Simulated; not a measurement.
Several faces are cut from this relaxed crystal of PbI2:

```cif
data_structure
_symmetry_space_group_name_H-M 'P-3m1'
_symmetry_Int_Tables_number 164
_cell_length_a 4.5526
_cell_length_b 4.5526
_cell_length_c 6.9796
_cell_angle_alpha 90.000
_cell_angle_beta 90.000
_cell_angle_gamma 120.000
_cell_volume 125.28
loop_
_atom_site_label
_atom_site_type_symbol
_atom_site_symmetry_multiplicity
_atom_site_Wyckoff_symbol
_atom_site_fract_x
_atom_site_fract_y
_atom_site_fract_z
_atom_site_occupancy
Pb1 Pb 1 a 0.00000 0.00000 0.00000 1
I1 I 2 d 0.33333 0.66667 0.27108 1
```

Miller indices refer to the conventional cell, a = 4.553 Å, b = 4.553 Å, c = 6.980 Å, α = 90.00°, β = 90.00°, γ = 120.00°.

Level of theory: DFT PBE+D3(BJ), scalar-relativistic, plane waves, PAW. Cutoff 420 eV, Γ-centred meshes, Gaussian smearing of 0.05 eV, no spin polarisation.

All atoms of each slab relax at the bulk's in-plane cell, with a dipole correction; γ is the mean of a slab's two faces. Bonds are neighbours within 10 % of the shortest distances in the bulk.

(1) How do these faces compare: (001), ending in I; (011), ending in PbI2; (012), ending in I?

(2) Which shape does a crystal take in vacuum at zero temperature, if only these faces and their equivalents are allowed (Wulff construction)?

Faces whose slabs rebuild by over 0.8 Å, distort in their middle or lose their symmetry through the k mesh, and polar cuts of insulators, are left out. Of the terminations computed for a plane the cheapest is shown.

The slabs are thin, so differences under about 0.05 J/m² aren't settled, and faces are 1×1 cells, without the reconstructions that some real ones have. Spin-orbit coupling is left out, which matters for the bands of heavy elements.

Answers

(1) 
```csv
face,planes,thickness (Å),area (Å²),cut bonds per Å²,γ as cut (J/m²),γ relaxed (J/m²)
"(001), ending in I",6,10.8,17.95,0.000,0.10,0.10
"(011), ending in PbI2",3,7.3,36.49,0.055,0.27,0.23
"(012), ending in I",12,8.9,47.94,0.042,0.24,0.21
```

(2) Shares of the surface area: (001) 45 %, (011) 41 %, (012) 14 %. Faces that weren't computed or are left out here could take a part.

The basal face (001) is clearly the cheapest, at 0.10 J/m², because it runs through the gap between I–Pb–I layers. No Pb–I bonds are cut there, and the remaining cost is that of separating layers held together mainly by dispersion. The two inclined faces cut through the layers and leave ions undercoordinated, which roughly doubles the surface energy. Their mutual order is too close to call, so the calculation doesn't show that the density of cut bonds decides between them.

The Wulff shape is accordingly a tablet with large basal facets and bevelled sides. (012) takes only 14 % of the area despite its low energy because its orientation lies between those of (001) and (011), so it merely truncates the edge where they meet. The split between these two side facets is therefore sensitive to small energy changes. The thin platelets in which PbI2 commonly grows probably also reflect faster attachment at the layer edges, which an equilibrium shape doesn't describe.

Wall time of the runs, where recorded: PBE+D3(BJ) single point (6 runs, 3 to 12 atoms), 1.8 to 71 s each; PBE+D3(BJ) cell relaxation (3 runs, 3 atoms), 4.7 to 35 s each; PBE+D3(BJ) relaxation (3 runs, 6 to 12 atoms), 21 s to 5.9 min each. They ran on 2 to 4 threads of AMD EPYC 9R45 (Zen 5) or Arm Neoverse V1. Launch command of the longest: `dft run input.yaml --threads 2 --pin off --max-ram 5632MiB --backend cpu --events-out ev --progress --plain --runs-dir out`. Each time covers all that its run computed. The hosts were shared, so the times are rough. The program was a development build.
